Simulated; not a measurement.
**Levels of theory for CaF2 (1T monolayer)**

All numbers come from an electronic-structure code. (Calculated; spin-unpolarised; the phase may be known or hypothetical.)

The cell is CaF2 (1T monolayer); cell and atoms were relaxed with r2SCAN. The sheet's in-plane cell has a = 3.580 Å, b = 3.580 Å (γ = 120.0°), and its outermost atoms lie 1.88 Å apart along the normal. Ca has 6 F at 2.27 Å; F has 3 Ca at 2.27 Å.

```xyz
3
Lattice="3.5801 0.0000 0.0000 -1.7900 3.1004 0.0000 0.0000 0.0000 28.8917" Properties=species:S:1:pos:R:3 pbc="T T F"
Ca    0.0000    0.0000    9.0000
F     0.0000    2.0670    9.9416
F     1.7900    1.0335    8.0584
```
Two periodic directions, a and b.

On this one geometry the levels give:
```tsv
level	k mesh	gap (eV)	kind	edges	least direct gap (eV)
LDA	12×12×1	7.14	indirect	(0.177, 0.188, 0) → Γ	7.30
r2SCAN	12×12×1	8.08	indirect	(0.177, 0.188, 0) → Γ	8.24
HSE06	6×6×1	9.09	indirect	(0.177, 0.188, 0) → Γ	9.25
PBE0	6×6×1	9.83	indirect	(0.177, 0.188, 0) → Γ	9.99
```
Wave cutoffs: 420 eV, 500 eV (r2SCAN).
Points off the special ones are mesh points or PBE's searched band edges, reused at the other levels. PBE's own run along the path (7.15 eV) came before the search for the edges and missed one, so it isn't listed. Set aside, since their points miss a band edge that the other levels read or their mesh is too coarse: LC-ωPBE, Hartree-Fock.

HSE06 gives an indirect gap of 9.09 eV, from k = (0.177, 0.188, 0) to Γ; the least direct gap is 9.25 eV at Γ.

Among these functionals the gap stays indirect.

Coordinates of k points refer to the reciprocal vectors of the primitive cell of the runs.

The meshes of the hybrids are coarse, so their gaps aren't converged to the digits shown.

Time and hardware: 7 timed runs behind this (inputs of 3 atoms) needed 3.2 to 73 s of wall time each (median 35 s), on 2 threads of AMD EPYC 7R13 (Zen 3), plus one NVIDIA H100 GPU for 4 of the runs. For example: LDA single point, 3.2 s on 2 threads; r2SCAN single point, 8.7 s on 2 threads; HSE06 single point, 57 s on one NVIDIA H100 GPU, with 2 threads; PBE relaxation, 73 s on one NVIDIA H100 GPU, with 2 threads. This isn't a like-for-like benchmark. The hosts were shared with other jobs. The program was a development build.
